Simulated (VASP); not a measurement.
AgO:

```
CELL_PARAMETERS angstrom
3.10827 0.00000 0.00000
0.00000 3.10827 0.00000
0.00000 0.00000 3.10827
ATOMIC_POSITIONS crystal
Ag 0.00000 0.00000 0.00000
O 0.50000 0.50000 0.50000
```

The cell was built by a generator and needn't be a form met in nature.

```yaml
Program: VASP 6.6.1
Task: relaxation of cell and atoms
Functional: PBE
Potentials_or_basis: VASP PAW PBE potentials, release 64 (Ag, O)
Cutoff: 600 eV
k_mesh: 6 × 6 × 6, shifted
Occupations: fermi-dirac, width 0.1 eV
Spin: no spin polarisation
```

At the start: pressure -15.5 GPa; volume 15.02 Å³/atom.

How do energy, volume and symmetry change on relaxing?

Over 3 steps the energy falls by 186.5 meV/atom and the volume is 12.01 Å³/atom (-20.0 %); space group Pm-3m (No. 221, to 0.05 Å).

The path:
| step | energy change (eV) | largest force (eV/Å) | pressure (GPa) | volume (Å³) |
| --- | --- | --- | --- | --- |
| 1 | 0.0000 | 0.0000 | -15.46 | 30.03 |
| 2 | -0.3727 | 0.0000 | -0.78 | 24.16 |
| 3 | -0.3730 | 0.0000 | 0.01 | 24.02 |

Final structure:
```
Ag O
1.0
     2.88529    0.00000    0.00000
     0.00000    2.88529    0.00000
     0.00000    0.00000    2.88529
Ag O
1 1
Direct
  0.00000 0.00000 0.00000
  0.50000 0.50000 0.50000
```

Caveat: the volume moved by over 15 % at a fixed basis, so the end points are rough; an odd number of electrons without spin polarisation forces a metal; a magnetic or distorted state may lie lower.

Timing: the PBE cell relaxation behind this (2 atoms in its input) took 14 s of wall time on one MPI rank of Intel Xeon Platinum 8559C (Emerald Rapids). Launch command: `mpirun -np 1 vasp_std > vasp.out`. The host was shared with other jobs, which can slow a run.
